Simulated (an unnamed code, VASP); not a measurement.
## Two plane-wave programs on InP

Contents of INCAR:

```
SYSTEM = InP
PREC = Accurate ; ENCUT = 520
EDIFF = 1E-6 ; ISMEAR = 0
SIGMA = 0.05 ; LREAL = .FALSE.
LASPH = .TRUE. ; NELM = 100
ALGO = Normal ; ISIF = 2
LWAVE = .FALSE. ; LCHARG = .FALSE.
LDIPOL = .TRUE. ; IDIPOL = 3
DIPOL = 0.5 0.5 0.257 ; GGA = PE
IVDW = 12 ; NBANDS = 16
```

The input KPOINTS:

```
Automatic mesh
0
G
  9 9 1
  0 0 0
```

Contents of POSCAR:

```
InP
1.0
    4.2024829553      0.0000000000      0.0000000000
   -2.1012414776      3.6394569983      0.0000000000
    0.0000000000      0.0000000000     18.5080515174
In P
1 1
Direct
    0.3333333333      0.6666666667      0.2703702091
    0.6666666667      0.3333333333      0.2431374257
```

Input for the unnamed code:

```yaml
crystal:
  lattice:
    - [4.2024829109, 0.0, 0.0]
    - [-2.1012414555, 3.6394569599, 0.0]
    - [0.0, 0.0, 18.5080513898]
  atoms:
    - { symbol: In, position: [0.3333333333, 0.6666666667, 0.2703702075] }
    - { symbol: P, position: [0.6666666667, 0.3333333333, 0.2431374273] }
basis:
  ecutwfc: 420
kpoints:
  mp_grid: { grid: [9, 9, 1] }
hamiltonian:
  xc: pbe
  dispersion: d3bj
scf:
  occupations: { method: gaussian, width: 0.05 }
output:
  forces: true
  eigenvalues: true
efield:
  axis: 3
  dipole_correction: true
  ramp_width: 0.04
```

Alike in both runs: task single point; functional PBE; dispersion D3(BJ); k mesh 9 × 9 × 1; occupations gaussian, width 0.05 eV; no spin polarisation.

|  | VASP | unnamed code |
| --- | --- | --- |
| version | VASP 6.6.1 | unnamed code |
| potentials or method | VASP PAW PBE potentials, release 64 (In_d, P) | scalar-relativistic, plane waves, PAW |
| plane-wave cutoff (eV) | 520 | 420 |
| valence electrons in the cell | 18 | 18 |

|  | VASP | unnamed code | unnamed code less VASP |
| --- | --- | --- | --- |
| gap on the k mesh at the Fermi level (eV) | 1.16 | 1.14 | -0.013 |
| least direct gap on the mesh (eV) | 1.32 | 1.32 | 0.000 |

Caveats: spin-orbit coupling is left out, which moves the levels of the heavy elements.
